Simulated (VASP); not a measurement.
# SiH₂BrCl: dipole of a molecule

SiH₂BrCl, molecule in box, 5 atoms in the cell. R2SCAN; PAW potentials Cl, Si, Br, H (PBE set).

Vacuum between images (Å): 15; Starting geometry: molecule relaxed first with the same functional.

## Input

INCAR:
```
ALGO = Normal
DIPOL = 0.5 0.5 0.5
EDIFF = 1E-7
ENCUT = 470
IDIPOL = 4
ISMEAR = 0
ISYM = 0
LASPH = True
LCHARG = False
LDIPOL = True
LMIXTAU = True
LREAL = False
LVHAR = True
LWAVE = False
METAGGA = R2SCAN
NELM = 120
PREC = Accurate
SIGMA = 0.01
```

KPOINTS:
```
Automatic mesh
0
Gamma
  1 1 1
  0 0 0
```

POSCAR:
```
SiH2BrCl
1.0
   17.9500000000      0.0000000000      0.0000000000
    0.0000000000     17.9500000000      0.0000000000
    0.0000000000      0.0000000000     17.9500000000
Cl Si Br H
1 1 1 2
Direct
    0.4380099991      0.4700965296      0.5821545031
    0.4968107228      0.4956220810      0.4884646276
    0.4332447780      0.5733986058      0.4178454969
    0.5094395965      0.4266013942      0.4459822644
    0.5667552220      0.5322307468      0.5107290392
```

Commands:
```
cat potpaw_PBE.64/Cl/POTCAR potpaw_PBE.64/Si/POTCAR potpaw_PBE.64/Br/POTCAR potpaw_PBE.64/H/POTCAR > POTCAR
mpirun -np 4 vasp_gam > vasp.out
```

## Result

- Dipole moment (D): 1.04
- HOMO under the vacuum level (eV): 7.73
- HOMO-LUMO gap (eV): 6.70

VASP 6.6.1 took 749 s on 4 cores (Intel Xeon Platinum 8259CL @ 2.50GHz (Skylake/Cascade Lake)), a shared host.
